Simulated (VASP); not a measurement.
Here is a VASP 6.6.1 calculation.

File INCAR:

```
PREC = Accurate
ENCUT = 300
EDIFF = 1E-7
ISMEAR = 0
SIGMA = 0.01
LREAL = F
LASPH = T
NELM = 80
ALGO = Fast
ISIF = 2
LWAVE = F
LCHARG = F
GGA = PE
IBRION = 2
NSW = 60
EDIFFG = -0.02
```

KPOINTS

```
Automatic mesh
0
Gamma
  1 1 1
```

The input POSCAR:

```
GeH4
1.0
    9.0000000000      0.0000000000      0.0000000000
    0.0000000000      9.6000000000      0.0000000000
    0.0000000000      0.0000000000     10.2000000000
Ge H
1 4
Direct
    0.5000000000      0.5000000000      0.5000000000
    0.5981495500      0.5920152000      0.5866025400
    0.5981495500      0.4079848000      0.4133974600
    0.4018504500      0.5920152000      0.4133974600
    0.4018504500      0.4079848000      0.5866025400
```

Potentials or basis: VASP PAW PBE potentials, release 64 (Ge, H).

Run with:

```console
$ cat potpaw_PBE.64/Ge/POTCAR potpaw_PBE.64/H/POTCAR > POTCAR
$ mpirun -np 1 vasp_gam > vasp.out
```

Task: What does it give for the energy gained by relaxing?

Result: 2.1 meV/atom.

Task: Estimate the gap between the frontier levels.

Result: 7.22 eV.

Step by step:
| step | energy change (eV) | largest force (eV/Å) | pressure (GPa) |
| --- | --- | --- | --- |
| 1 | 0.0000 | 0.3017 | 0.00 |
| 2 | -0.0103 | 0.0555 | -0.09 |
| 3 | -0.0107 | 0.0008 | -0.12 |

Caveat: the cutoff is under 1.25 times the usual one of these potentials, so pressure, stress and relaxed cells hold a basis-set (Pulay) error. As with any semilocal functional, this PBE gap is likely too small.

Run time: the PBE relaxation behind this (5 atoms in its input) took 63 s (wall time) on one MPI rank of Intel Xeon Platinum 8259CL (Skylake/Cascade Lake). The host was shared, so the time is rough.
